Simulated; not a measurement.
Structure relaxation of BaS

Computed with an electronic-structure code, DFT PBE, scalar-relativistic, plane waves, PAW.

BaS was placed on the nickel arsenide structure type (P6_3/mmc, No. 194), with Ba in place of Ni, S in place of As, at a guessed volume.

The final relaxation ran on this input, with the default PAW datasets:

```yaml
crystal:
  lattice:
    - [4.7072143445, 0.0, 0.0]
    - [-2.3536071723, 4.0765672034, 0.0]
    - [0.0, 0.0, 6.7245924847]
  atoms:
    - { symbol: Ba, position: [0.0, 0.0, 0.0] }
    - { symbol: Ba, position: [0.0, 0.0, 0.5] }
    - { symbol: S, position: [0.3333333333, 0.6666666667, 0.25] }
    - { symbol: S, position: [0.6666666667, 0.3333333333, 0.75] }
basis:
  ecutwfc: 420
kpoints:
  mp_grid: { grid: [6, 6, 4] }
hamiltonian:
  xc: pbe
scf:
  occupations: { method: gaussian, width: 0.02 }
output:
  forces: true
  stress: true
  eigenvalues: true
relax:
  adjacent_minimum: "off"
  f_tol: 0.01
  max_steps: 80
  cell: { stress_tol: 0.05 }
```

Launched as:

```bash
dft run input.yaml --threads 1 --pin off --max-ram 2560MiB --backend cpu --events-out ev --progress --plain --runs-dir out
```

The run took 26 s on 1 thread of Arm Neoverse V2, on a shared host, peak memory 0.38 GiB.

End of the output:

```
SCF converged after 4 iterations
Free energy (F): -13711.324386 eV
Harris-Foulkes:  -13711.324386 eV  (|F-HF|=5.64e-11)
Internal energy: -13711.324386 eV  (E = F + TS)
E sigma→0 (E₀):  -13711.324386 eV
Fermi energy:    6.864960 eV
--- Per-component energies (eV) ---
  E_band       = -112.205205
  E_kinetic    = 551.822074
  E_local      = -838.503916  (includes V_loc(G=0)·N_el)
  E_nonlocal   = 170.279531
  E_hartree    = 267.424540
  E_xc         = -532.878962
  E_vxc        = -449.270147  (∫ρ·V_xc dr)
  E_paw        = -11652.185498  (= ΣΔE_a)
  E_vpaw       = -81.381862  (= ΣTr[D̂ρ^β])
  E_aug_tail   =  0.000000  (compensation charges beyond the density's cutoff)
  E_ewald      = -1677.282155
  E_smearing   =  0.000000  (= −TS)
  E_closure    = 0.000000  (closes the sum)
  Σ components = -13711.324386   (vs F -13711.324386, Δ=0.00e0)
--- Forces (eV/Å), atoms counted from 1 ---
  atom   1  Ba     0.00000000     0.00000000     0.00000000
  atom   2  Ba     0.00000000     0.00000000     0.00000000
  atom   3  S      0.00000000     0.00000000     0.00000000
  atom   4  S      0.00000000     0.00000000     0.00000000
  max |Σ_I F_I| component: 1.85e-17 eV/Å
--- Stress (GPa, compression-positive) ---
       -0.012958       0.000000       0.000000
        0.000000      -0.012958       0.000000
        0.000000       0.000000      -0.008168
  P = ⅓ Tr σ = -0.0114 GPa (-0.114 kbar)
--- Relaxed structure (6 steps of the walk, 6 accepted, 2 SCFs on fresh bases) ---
  F+E_penalty+E_count = -13711.32438577 eV   max|allowed force component| = 7.864e-17 eV/Å   (the final SCF, on the basis selected at the relaxed cell)
  cell:  # Å, volume = 133.6124 Å³
    - [4.445943, 0.000000, 0.000000]
    - [-2.222971, 3.850299, 0.000000]
    - [0.000000, 0.000000, 7.805278]
  atoms:
    - { symbol: Ba, position: [0.000000, 0.000000, 0.000000] }
    - { symbol: Ba, position: [0.0, 0.000000, 0.5] }
    - { symbol: S, position: [0.333333, 0.666667, 0.25] }
    - { symbol: S, position: [0.666667, 0.333333, 0.750000] }
```

Total energies depend on the potentials used, so only differences within one code and one set of settings carry meaning.

The result has space group P6_3/mmc (No. 194). Around Ba lie 6 S at 3.22 Å; S is coordinated by 6 Ba at 3.22 Å.

Against the elements it lies at -2.032 eV/atom. Energies over the elements count from the elements' standard structures at the same level, with no empirical corrections.

A structure relaxed within its symmetry needn't be a true minimum.